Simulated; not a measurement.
Theory: DFT PBE, scalar-relativistic, plane waves, PAW. Settings: cutoff 420 eV, Γ-centred meshes spaced at most about 0.3 Å⁻¹, and about 0.25 Å⁻¹ or finer for metals (2π included), Gaussian smearing. No spin polarisation.

Each guess is relaxed in cell and atoms at zero pressure, on a coarse mesh first where it starts far from rest and then on a converged one. The steps can't lower the symmetry of the start, but it can rise. Energies are static (0 K, no zero-point motion).

Two unrelaxed guesses for Al3BSb4:

Guess 1.

```
Al B Sb
1.0
     5.59301    0.00000    0.00000
     0.00000    5.59301    0.00000
     0.00000    0.00000    5.59301
Al B Sb
3 1 4
Direct
  0.50000 0.00000 0.00000
  0.00000 0.00000 0.50000
  0.00000 0.50000 0.00000
  0.50000 0.50000 0.50000
  0.25000 0.75000 0.25000
  0.25000 0.25000 0.75000
  0.75000 0.75000 0.75000
  0.75000 0.25000 0.25000
```

Guess 2.

```
Al B Sb
1.0
    -2.79650    2.79650    5.59301
     2.79650   -2.79650    5.59301
     2.79650    2.79650   -5.59301
Al B Sb
3 1 4
Direct
  0.25000 0.75000 0.50000
  0.50000 0.50000 0.00000
  0.75000 0.25000 0.50000
  0.00000 0.00000 0.00000
  0.12500 0.12500 0.50000
  0.37500 0.87500 0.00000
  0.62500 0.62500 0.50000
  0.87500 0.37500 0.00000
```

Question: Do they relax into the same structure? If not, which is lower?

Answer: No. Guess 2 ends lower, by 37 meV/atom. Guess 1: P-43m at 21.9 Å³/atom → P-43m at 27.0 Å³/atom; Guess 2: I-42m at 21.9 Å³/atom → I-42m at 26.8 Å³/atom. Counting Sb atoms around Al and B (those within 1.25 times the shortest such distance or 1.15 times the sum of covalent radii), the end of guess 1 and the end of guess 2 both have Al 4, B 4. End of guess 1. Conventional cell: a = 5.997 Å. Al has 4 Sb at 2.68 Å; B has 4 Sb at 2.38 Å; around Sb lie 1 B at 2.38 Å and 3 Al at 2.68 Å. End of guess 2. Conventional cell: a = 6.003 Å, c = 11.910 Å. Al on a site of symmetry -4 has 4 Sb at 2.67 Å; B is surrounded by 4 Sb at 2.33 Å; Sb is surrounded by 1 B at 2.33 Å and 3 Al at 2.67–2.73 Å; 1 more site not described.

Ends held by symmetry can be saddle points. Even the lowest of the cells shown lies +0.04 eV/atom against the elements. These runs have no spin–orbit coupling, which can matter for Sb. Some structure types and database cells were kept out of the candidates from the start, so a known form may be missing.
